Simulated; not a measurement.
Zn started on a Ti site in rutile TiO2, 72 atoms, charge −2

All numbers come from an electronic-structure code (PAW, plane waves, no spin–orbit coupling) at the single k point (¼, ¼, ¼) without its symmetry partners. The atoms were relaxed with PBEsol in a fixed cell; other functionals are single points on those atoms unless said otherwise. The valence top and gap of the host come from its small cell on a dense mesh, with the band extrema sought between the mesh points, lined up by the mean potential, PBEsol gap 1.87 eV, HSE06 gap 3.40 eV. The charge correction uses an assumed dielectric constant of 100.

Relaxed structure:

```cif
data_structure
_symmetry_space_group_name_H-M 'P 1'
_symmetry_Int_Tables_number 1
_cell_length_a 9.1828
_cell_length_b 9.1828
_cell_length_c 8.8166
_cell_angle_alpha 90.000
_cell_angle_beta 90.000
_cell_angle_gamma 90.000
_cell_volume 743.45
loop_
_atom_site_label
_atom_site_type_symbol
_atom_site_fract_x
_atom_site_fract_y
_atom_site_fract_z
_atom_site_occupancy
Ti1 Ti 0.99839 0.00119 0.00510 1
Ti2 Ti 0.00057 0.99960 0.33428 1
Ti3 Ti 0.99997 0.00059 0.66321 1
Ti4 Ti 0.00283 0.50054 0.99903 1
Ti5 Ti 0.99920 0.50196 0.33261 1
Ti6 Ti 0.99975 0.49958 0.66615 1
Ti7 Ti 0.50260 0.00052 0.99885 1
Ti8 Ti 0.49938 0.00212 0.33236 1
Ti9 Ti 0.50013 0.99959 0.66603 1
Ti10 Ti 0.49698 0.49991 0.99927 1
Ti11 Ti 0.50197 0.50127 0.66755 1
Ti12 Ti 0.25127 0.25165 0.16870 1
Ti13 Ti 0.25285 0.25454 0.49801 1
Ti14 Ti 0.24811 0.24612 0.83243 1
Ti15 Ti 0.25656 0.74670 0.16691 1
Ti16 Ti 0.25561 0.74308 0.50041 1
Ti17 Ti 0.24604 0.75509 0.83338 1
Ti18 Ti 0.74495 0.25837 0.16662 1
Ti19 Ti 0.74348 0.25515 0.50005 1
Ti20 Ti 0.75308 0.24810 0.83350 1
Ti21 Ti 0.74636 0.74665 0.16563 1
Ti22 Ti 0.74750 0.74942 0.49487 1
Ti23 Ti 0.75397 0.75199 0.83127 1
Zn1 Zn 0.49988 0.50008 0.33322 1
O1 O 0.15182 0.15202 0.99862 1
O2 O 0.15167 0.15166 0.33317 1
O3 O 0.15208 0.15227 0.66744 1
O4 O 0.14879 0.65398 0.99859 1
O5 O 0.15205 0.65202 0.33293 1
O6 O 0.14906 0.65366 0.66801 1
O7 O 0.65398 0.14880 0.99857 1
O8 O 0.65145 0.15249 0.33299 1
O9 O 0.65378 0.14888 0.66798 1
O10 O 0.65286 0.65303 0.99969 1
O11 O 0.65614 0.65584 0.33299 1
O12 O 0.65316 0.65321 0.66631 1
O13 O 0.34666 0.34697 0.00003 1
O14 O 0.34414 0.34399 0.33277 1
O15 O 0.34695 0.34696 0.66661 1
O16 O 0.34633 0.85116 0.99843 1
O17 O 0.34822 0.84813 0.33346 1
O18 O 0.34626 0.85124 0.66788 1
O19 O 0.85116 0.34627 0.99836 1
O20 O 0.84771 0.34872 0.33347 1
O21 O 0.85131 0.34625 0.66785 1
O22 O 0.84761 0.84786 0.99890 1
O23 O 0.84848 0.84849 0.33324 1
O24 O 0.84810 0.84812 0.66765 1
O25 O 0.09755 0.40265 0.16672 1
O26 O 0.09779 0.40295 0.49970 1
O27 O 0.09938 0.40383 0.83332 1
O28 O 0.09720 0.90286 0.16561 1
O29 O 0.09712 0.90283 0.50078 1
O30 O 0.09777 0.90216 0.83305 1
O31 O 0.60270 0.39759 0.15411 1
O32 O 0.60263 0.39705 0.51214 1
O33 O 0.59855 0.40140 0.83313 1
O34 O 0.59722 0.90238 0.16685 1
O35 O 0.59738 0.90252 0.49976 1
O36 O 0.59633 0.90066 0.83316 1
O37 O 0.40249 0.09768 0.16628 1
O38 O 0.40264 0.09782 0.50004 1
O39 O 0.40382 0.09932 0.83346 1
O40 O 0.39715 0.60302 0.15448 1
O41 O 0.39734 0.60241 0.51192 1
O42 O 0.40160 0.59834 0.83310 1
O43 O 0.90264 0.09730 0.16607 1
O44 O 0.90274 0.09722 0.50058 1
O45 O 0.90214 0.09779 0.83301 1
O46 O 0.90234 0.59744 0.16637 1
O47 O 0.90244 0.59761 0.50009 1
O48 O 0.90069 0.59627 0.83327 1
```

Chemical potentials μ are those of reference phases of the elements at zero temperature by the same functional (the usual solids, diamond for C, grey Sn, and the molecules H2, N2, O2, F2, Cl2, Br2 and S8).

```csv
functional,E(defect) − E(host) − Σ nμ + q·E_VBM (eV),monopole (eV),alignment (eV),formation energy at E_F = VBM (eV),moment (μB),"wall time, shared host"
PBEsol,7.76,0.09,0.15,8.00,0 (no spin),46 s on NVIDIA H100 (relaxation)
```

Problem. Estimate the formation energy and moment that HSE06 gives on these atoms.

Solution. 10.18 eV at E_F = VBM (9.90 eV before the monopole term 0.09 eV and the alignment 0.19 eV), moment 0 (no spin).

HSE06 one-electron levels near the gap (the ten most localised at most), from the host's valence top, not corrected for the charge's images:

| level (eV) | spin | filling | atoms sharing it | element of the atom with most weight |
| --- | --- | --- | --- | --- |
| -0.16 | both | 2.00 | 47.6 | spread |
| 3.54 | both | 0.00 | 15.9 | Ti |
| 3.54 | both | 0.00 | 19.6 | Ti |
| 3.67 | both | 0.00 | 22.4 | spread |

All elements are taken at their own reference at once; growth conditions shift these energies, within the limits that competing phases set.

One k point and a cell of this size can leave errors of several tenths of an eV in such numbers.
